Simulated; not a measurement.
CaS (rocksalt), relaxed with r2SCAN. Space group Fm-3m (No. 225), cubic; conventional cell a = 5.696 Å, 23.10 Å³ an atom. Ca is surrounded by 6 S at 2.85 Å; S is surrounded by 6 Ca at 2.85 Å.

The axes x, y and z are those of this cell:
```xyz
2
Lattice="0.0000 2.8479 2.8479 2.8479 0.0000 2.8479 2.8479 2.8479 0.0000" Properties=species:S:1:pos:R:3 pbc="T T T"
Ca    0.0000    0.0000    0.0000
S     2.8479    2.8479    2.8479
```

Unstrained: PBE gives an indirect gap of 2.363 eV, from Γ to X; the least direct gap is 3.169 eV at X. With r2SCAN the valence top lies at Γ and the conduction bottom at X, 2.801 eV higher; the smallest vertical gap, at X, is 3.629 eV. The HSE06 gap is indirect, 3.411 eV (Γ to X), below the direct gap of 4.317 eV at X. Meshes: PBE 8×8×8, r2SCAN 8×8×8, HSE06 6×6×6. Strains are changes of length per length. After each strain the atoms were relaxed again with r2SCAN within the symmetry that the strain leaves, so tilts or polar shifts that break it weren't tested; points keep the names that they have in the unstrained zone. The values are computed, spin-unpolarised, and not measurements.

Task: Apply epitaxial +3.31 % in the plane normal to [111], free normal strain -2.27 %. How far does the gap move, against the unstrained cell?

Result: PBE: the gap goes from 2.363 to 2.266 eV (-0.097 eV); with r2SCAN the top three valence levels at Γ, degenerate before, become 1+2 from the top over 270 meV. r2SCAN: the gap goes from 2.801 to 2.697 eV (-0.104 eV). HSE06: the gap goes from 3.411 to 3.309 eV (-0.102 eV). The r2SCAN energy rises by 18.1 meV an atom.

Task: Apply uniaxial -3.45 % along [111], other directions held. How far does the gap move, against the unstrained cell?

Result: PBE: the gap goes from 2.363 to 2.159 eV (-0.204 eV); with r2SCAN the top three valence levels at Γ, degenerate before, become 1+2 from the top over 185 meV. r2SCAN: the gap goes from 2.801 to 2.589 eV (-0.212 eV). HSE06: the gap goes from 3.411 to 3.191 eV (-0.220 eV). The r2SCAN energy rises by 9.6 meV an atom.

Task: One strain changed the r2SCAN stress by xx -4.38, yy -0.93, zz -0.93 GPa (compression positive) and the gap by +0.078 eV (PBE), +0.077 eV (r2SCAN), +0.087 eV (HSE06). Which kind of strain was it, and roughly how large?

Result: Uniaxial +4.16 % along x, other directions held. The pattern of the stress gives the kind; the size needs the stiffness, so it is an estimate.

The meshes of the hybrids are coarse, so their gaps aren't converged to the digits shown.

The splittings at Γ are without spin-orbit coupling, which regroups them where it is of like size or larger.

Wall time of the runs with 2 atoms in the input: PBE single point (4 runs), 0.82 to 3.9 s each; r2SCAN single point (4 runs), 1.8 to 7.4 s each; HSE06 single point (4 runs), 24 s to 2.6 min each. They ran on 2 to 4 threads (processor not recorded). Launch command of the longest: `dft run input.yaml --threads 2 --pin off --max-ram 2211MiB --backend cpu --events-out ev --progress --plain --runs-dir out`. This isn't a like-for-like benchmark. The program was a development build.
